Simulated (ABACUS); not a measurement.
Crystal: TiP.

```xyz
2
Lattice="0.0000 2.7753 2.7753 2.7753 0.0000 2.7753 2.7753 2.7753 0.0000" Properties=species:S:1:pos:R:3 pbc="T T T"
Ti    2.7753    2.7753    2.7753
P     1.3877    1.3877    1.3877
```

The cell was built by a generator and needn't be a form met in nature.

Program: ABACUS 3.10.1. Alike in all runs: task single point; no spin polarisation; cell as given; cutoff (eV) 1143; smearing fermi-dirac 0.05 eV.

**Question.** Order these runs on this cell by their pressure, lowest first.
A. level PBE; potentials or basis PseudoDojo NC SR 0.4.1 PBE standard, plane waves; k mesh 8 × 8 × 8
B. level LDA; potentials or basis SG15 ONCV 1.2 PBE, plane waves; k mesh 6 × 6 × 6
C. level PBEsol; potentials or basis SG15 ONCV 1.2 PBE, plane waves; k mesh 6 × 6 × 6

**Answer.** B (-4.2 GPa), C (-2.5 GPa), A (0.0 GPa).

Caveats: the potentials were made for another functional, which shifts forces and pressure (some runs).

Not every run made on this cell is shown here.

Wall times with 2 atoms in the input: PBE single point, 6.8 s on 4 MPI ranks of Intel Xeon Platinum 8488C (Sapphire Rapids); LDA band structure, 14 s on 4 MPI ranks of AMD EPYC 7571; PBEsol band structure, 16 s on 4 MPI ranks of AMD EPYC 7571. This isn't a like-for-like benchmark. The hosts were shared, so the times are rough.
